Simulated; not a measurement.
Method: DFT PBE, scalar-relativistic, plane waves, PAW, and for the lanthanide a 4f-in-core norm-conserving potential. All cells share a 690 eV cutoff and Γ-centred k meshes spaced at most about 0.3 Å⁻¹ (about 0.25 or finer for metals, 2π included). No spin polarisation.

Temperature and zero-point effects are left out.

Question: Which of these relaxed structures of TmSn4Br is the lowest in energy?
A.

Space group P6mm (No. 183). a = 6.047 Å, b = 6.047 Å, c = 9.454 Å, α = 90.00°, β = 90.00°, γ = 120.00°
| atom | site | symmetry | x | y | z |
| --- | --- | --- | --- | --- | --- |
| Tm | 1a | 6mm | 0.0000 | 0.0000 | 0.2872 |
| Sn | 3c | 2mm | 0.5000 | 0.0000 | 0.1562 |
| Sn | 1a | 6mm | 0.0000 | 0.0000 | 0.9497 |
| Br | 1a | 6mm | 0.0000 | 0.0000 | 0.5599 |

B.

Space group P6/mmm (No. 191). a = 5.737 Å, b = 5.737 Å, c = 6.023 Å, α = 90.00°, β = 90.00°, γ = 120.00°
```csv
atom,site,symmetry,x,y,z
Tm,1a,6/mmm,0.0000,0.0000,0.0000
Sn,2c,-6m2,0.3333,0.6667,0.0000
Sn,2d,-6m2,0.3333,0.6667,0.5000
Br,1b,6/mmm,0.0000,0.0000,0.5000
```

C.

Space group P-6m2 (No. 187). a = 6.111 Å, b = 6.111 Å, c = 5.364 Å, α = 90.00°, β = 90.00°, γ = 120.00°
```
atom  site  symmetry       x       y       z
  Tm    1a      -6m2  0.0000  0.0000  0.0000
  Sn    1c      -6m2  0.3333  0.6667  0.0000
  Sn    3k       mm2  0.6706  0.8353  0.5000
  Br    1e      -6m2  0.6667  0.3333  0.0000
```

D.

Space group F-43m (No. 216). a = 8.744 Å, b = 8.744 Å, c = 8.744 Å, α = 90.00°, β = 90.00°, γ = 90.00°
| atom | site | symmetry | x | y | z |
| --- | --- | --- | --- | --- | --- |
| Tm | 4d | -43m | 0.2500 | 0.2500 | 0.7500 |
| Sn | 16e | .3m | 0.1253 | 0.1253 | 0.1253 |
| Br | 4b | -43m | 0.5000 | 0.0000 | 0.0000 |

Answer: C. The next of these, B, lies 84 meV/atom higher. All come from invented guesses.

For metals, differences of a few meV/atom aren't resolved. Weakly bound directions are ill-defined at this level, which has no dispersion term (P6mm), and this can change margins and order among such cells. Cells relaxed within their symmetry can be saddle points. Some types were kept out of the candidates beforehand, so the set may lack a known form.

The lanthanide is trivalent by construction, without f bands, f moments or other valences.
